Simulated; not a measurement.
# Trial structures of TePtS3: starts and ends

These are results of DFT PBE, scalar-relativistic, plane waves, PAW, not measurements. Settings: cutoff 420 eV, Γ-centred meshes spaced at most about 0.3 Å⁻¹, and about 0.25 Å⁻¹ or finer for metals (2π included), Gaussian smearing. Collinear spin in cells that started with moments and kept them past the coarse steps, no spin elsewhere.

Each guess was relaxed in cell and atoms at zero pressure, within the symmetry of its start. These are static total energies at zero pressure. Coordination counts S or Te atoms around Pt (for each partner element, those within 1.25 times its shortest distance or 1.15 times the sum of covalent radii, where it is the nearest in units of that sum or under 1.3; a plus sign parts groups by distance over the sum of covalent radii; the shortest distance is added where it exceeds 1.18 times the sum of covalent radii).

```tsv
guess	made from	start group	V start (Å³/atom)	end group	V end (Å³/atom)	coordination at the end	gap on mesh (eV)	largest moment (μB)	E over the lowest end (meV/atom)
1	KAgF3 type	Cmmm	21.4	Cmmm	26.1	Pt 2	0	-	278
2	random cell	P4/mmm	28.2	P4/mmm	24.8	Pt 2+4	0	-	102
3	LaNiO3 type	Pm-3m	20.4	?	?	?	?	?	?
4	TiPbO3 type	P4mm	21.6	P4mm	29.4	Pt 4	0	-	0
5	random cell	Pm-3m	29.3	Pm-3m (cubic perovskite)	25.1	Pt 12 from 3.5 Å	0	0.9	1022
```

Guess 3 as it starts:

```cif
data_structure
_symmetry_space_group_name_H-M 'P 1'
_symmetry_Int_Tables_number 1
_cell_length_a 4.6752
_cell_length_b 4.6752
_cell_length_c 4.6752
_cell_angle_alpha 90.000
_cell_angle_beta 90.000
_cell_angle_gamma 90.000
_cell_volume 102.19
loop_
_atom_site_label
_atom_site_type_symbol
_atom_site_fract_x
_atom_site_fract_y
_atom_site_fract_z
_atom_site_occupancy
Te1 Te 0.50000 0.50000 0.50000 1
Pt1 Pt 0.00000 0.00000 0.00000 1
S1 S 0.50000 0.00000 0.00000 1
S2 S 0.00000 0.50000 0.00000 1
S3 S 0.00000 0.00000 0.50000 1
```

Q: Predict the end of this guess and its energy over the lowest end.

A: It ends in the cubic perovskite type, space group Pm-3m (No. 221), with a = 4.713 Å, 20.9 Å³/atom and no gap, without spin. It lies 225 meV/atom over the lowest end, above guess 2 and below guess 1. Counting S or Te atoms around Pt, this end has Pt 6 and the lowest (guess 4) has Pt 4.

Space group Pm-3m (No. 221). a = 4.713 Å, b = 4.713 Å, c = 4.713 Å, α = 90.00°, β = 90.00°, γ = 90.00°
| atom | site | symmetry | x | y | z |
| --- | --- | --- | --- | --- | --- |
| Te | 1b | m-3m | 0.5000 | 0.5000 | 0.5000 |
| Pt | 1a | m-3m | 0.0000 | 0.0000 | 0.0000 |
| S | 3d | 4/mm.m | 0.5000 | 0.0000 | 0.0000 |

Formation energies are uncorrected and refer to the elements' standard structures at the same level.

Q: Is the lowest end bound against the elements?

A: No: its formation energy is +0.23 eV/atom. A positive value: parting into the elements would lower its energy.

No dispersion correction is applied, so the spacing and binding between layers, chains or molecules are poorly described (P4mm), and this can change margins and order among such cells. Spin–orbit coupling, which can matter for Pt and Te, is left out. A magnetic state wasn't ruled out in cells without spin, among them P4mm. The reference forms of S and Te are held partly by dispersion forces, which this level lacks. Another magnetic order may lie lower. Cells relaxed within their symmetry can be saddle points. A lower structure may well exist outside this small set. Some candidate types were left out of the draw beforehand, so a known form may be missing.

Cost: 5 of the runs behind this (PBE cell relaxation; inputs of 5 atoms) needed 23 s to 5.7 min of wall time each (median 94 s), on one thread of Arm Neoverse V2. Launch command: `dft run input.yaml --threads 1 --pin off --max-ram 2560MiB --backend cpu --events-out ev --progress --plain --runs-dir out`. The hosts were shared with other jobs. The program was a development build.
